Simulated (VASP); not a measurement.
Write the native input for VASP 6.6.1 that does the following.

- Task: single point
- Functional: PBE
- Potentials or basis: VASP PAW PBE potentials, release 64 (V_sv, Br)
- Cutoff: 520 eV
- k mesh: 12 × 12 × 12
- Occupations: gaussian, width 0.1 eV
- Spin: collinear spin, typed start
- Starting moments: [2.87, -0.28, -0.28, -0.28] μB
- Dipole correction: no
- Further INCAR settings: ALGO = Normal; EDIFF = 1e-06; NBANDS = 29

The structure of VBr3 lies in POSCAR:

```
VBr3
1.0
    0.0000000000      3.5762823986      3.5762823986
    3.5762823986      0.0000000000      3.5762823986
    3.5762823986      3.5762823986      0.0000000000
V Br
1 3
Direct
    0.0000000000      0.0000000000      0.0000000000
    0.2500000000      0.2500000000      0.2500000000
    0.7500000000      0.7500000000      0.7500000000
    0.5000000000      0.5000000000      0.5000000000
```

The cell was built by a generator and needn't be a form met in nature.

The cell isn't the ideal one: species swapped into the Li3Tl type (Fm-3m, No. 225).

The input as run:

INCAR

```
PREC = Accurate ; ENCUT = 520
EDIFF = 1E-6 ; ISMEAR = 0
SIGMA = 0.1 ; LREAL = False
LASPH = True ; NELM = 150
ALGO = Normal ; ISIF = 2
LWAVE = False ; LCHARG = False
ISPIN = 2 ; MAGMOM = 2.87 -0.28 -0.28 -0.28
LORBIT = 11 ; LMAXMIX = 4
GGA = PE ; NBANDS = 29
```

KPOINTS

```
Automatic mesh
0
Gamma
  12 12 12
```

Potentials or basis: VASP PAW PBE potentials, release 64 (V_sv, Br).

The run is started by

```bash
$ cat potpaw_PBE.64/V_sv/POTCAR potpaw_PBE.64/Br/POTCAR > POTCAR
$ mpirun -np 1 vasp_std > vasp.out
```

It gave:

```
Pressure                                              : 0.0 GPa
Band gap on the k mesh                                : none (metal or under the smearing width)
Net moment                                            : 2.00 μB per cell
Site moments                                          : V +2.52; Br -0.21, -0.28 μB
Valence electrons inside the program's atomic spheres : V 11.04; Br 4.79, 4.84
```

Caveat: semilocal functionals often make such compounds metallic where correlation or magnetic order opens a gap, which also shifts bond lengths.

Run time: 10 min on 1 thread of Intel(R) Xeon(R) Platinum 8559C (Emerald Rapids) (shared host), peak memory 0.47 GiB.
